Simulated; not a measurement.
## Redistribution: C3H7Br + C2H4S → C3H8S + C2H3Br

Species: C3H7Br (1-bromopropane) `CCCBr`, singlet; C2H4S `C=CS`, singlet; C3H8S (1-propanethiol) `CCCS`, singlet; C2H3Br (vinyl bromide) `C=CBr`, singlet. The partners trade Br for SH; both sit on C, so the bond types are kept.

Shapes, held fixed at every level: PBE0-D4/def2-TZVP. Flexible molecules stand in one conformer, not always the lowest. Programs: an electronic-structure code. Electronic energies: no zero-point or thermal term.

Task: Estimate ΔE of this reaction.

Result: The highest level, CCSD(T)/def2-TZVPP, gives ΔE = +11.3 kJ/mol; the levels span +11.3 to +14.5. The column of differences is taken from that level and isn't an error. No measured value is set beside it here. Relativity is left out for Br. Outer-core shells of Br are correlated in most correlated rows, in sets that cover them unevenly. Core time is wall time times threads, on shared x86 and Arm servers, and rough.

```json
{"level": "HF/def2-TZVPP", "kind": "Hartree–Fock", "ΔE (kJ/mol)": "+14.5", "less CCSD(T)/def2-TZVPP": "+3.2", "core time (sum over the molecules)": "–"}
{"level": "B3LYP-D4/def2-TZVPP", "kind": "global hybrid", "ΔE (kJ/mol)": "+14.1", "less CCSD(T)/def2-TZVPP": "+2.8", "core time (sum over the molecules)": "52 s"}
{"level": "PBE0-D4/def2-TZVPP", "kind": "global hybrid", "ΔE (kJ/mol)": "+13.5", "less CCSD(T)/def2-TZVPP": "+2.2", "core time (sum over the molecules)": "33 s"}
{"level": "wB97M-V/def2-TZVPP", "kind": "range-separated hybrid", "ΔE (kJ/mol)": "+11.9", "less CCSD(T)/def2-TZVPP": "+0.6", "core time (sum over the molecules)": "2.2 min"}
{"level": "wB97X-V/def2-TZVPP", "kind": "range-separated hybrid", "ΔE (kJ/mol)": "+11.8", "less CCSD(T)/def2-TZVPP": "+0.5", "core time (sum over the molecules)": "90 s"}
{"level": "B2PLYP/def2-TZVPP", "kind": "double hybrid", "ΔE (kJ/mol)": "+13.7", "less CCSD(T)/def2-TZVPP": "+2.4", "core time (sum over the molecules)": "64 s"}
{"level": "CCSD(T)/def2-TZVPP", "kind": "coupled cluster or CI", "ΔE (kJ/mol)": "+11.3", "less CCSD(T)/def2-TZVPP": "0.0", "core time (sum over the molecules)": "23 min"}
```

Timing: 27 timed runs behind this (inputs of 6 to 12 atoms) took 1.1 s to 3.4 min of wall time each (median 4.2 s), on 1 to 4 threads of various AMD EPYC, Arm Neoverse and Intel Xeon processors. For example: PBE0-D4/def2-TZVPP single point (4 runs), 1.1 to 3.2 s each on 2 to 4 threads; wB97X-V/def2-TZVPP single point (4 runs), 2.9 to 8 s each on 2 to 4 threads; wB97M-V/def2-TZVPP single point (4 runs), 4 to 12 s each on 2 to 4 threads; CCSD(T)/def2-TZVPP single point (4 runs), 12 s to 3.1 min each on 2 to 4 threads. Each time covers all that its run computed. The hosts were shared, and the program was a development build.
